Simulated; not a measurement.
# BaO: the cost of one run

Program: an electronic-structure code. Linear response, PAW datasets, plane waves. Calculated at 0 K for a non-magnetic cell.

### 1 The system as given

The cell was relaxed beforehand with PBEsol.

Space group P6_3/mmc (No. 194), hexagonal; conventional cell a = 4.490 Å, c = 5.525 Å, 24.12 Å³ an atom. Around Ba lie 5 O at 2.59–2.76 Å; around O lie 5 Ba at 2.59–2.76 Å.

As a file:

```cif
data_structure
_symmetry_space_group_name_H-M 'P6_3/mmc'
_symmetry_Int_Tables_number 194
_cell_length_a 4.4904
_cell_length_b 4.4904
_cell_length_c 5.5249
_cell_angle_alpha 90.000
_cell_angle_beta 90.000
_cell_angle_gamma 120.000
_cell_volume 96.48
loop_
_atom_site_label
_atom_site_type_symbol
_atom_site_symmetry_multiplicity
_atom_site_Wyckoff_symbol
_atom_site_fract_x
_atom_site_fract_y
_atom_site_fract_z
_atom_site_occupancy
Ba1 Ba 2 d 0.66667 0.33333 0.25000 1
O1 O 2 c 0.66667 0.33333 0.75000 1
```

### 2 Zone-centre modes, PBEsol

The input, input.yaml:

```yaml
crystal:
  lattice:
    - [4.4903701642, 0.0, 0.0]
    - [-2.2451850821, 3.8887746346, 0.0]
    - [0.0, 0.0, 5.5248694383]
  atoms:
    - { symbol: Ba, position: [0.6666666667, 0.3333333333, 0.4374954021] }
    - { symbol: Ba, position: [0.3333333333, 0.6666666667, 0.9374954021] }
    - { symbol: O, position: [0.6666666667, 0.3333333333, 0.9375045979] }
    - { symbol: O, position: [0.3333333333, 0.6666666667, 0.4375045979] }
kpoints:
  mp_grid: { grid: [6, 6, 4] }
hamiltonian:
  xc: pbesol
scf:
  occupations: { method: fixed }
phonons:
  method: dfpt
  dielectric: true
  qpoints: [[0, 0, 0]]
  rigid_motions: translations
```

Run with:

```console
> dft run input.yaml --threads 2 --pin off --max-ram 2211MiB --backend cpu --events-out ev --progress --plain --runs-dir out
```

What time and memory should one allow on 2 threads of Arm Neoverse V1, shared host?

About 68 s, with a peak of 0.77 GiB.
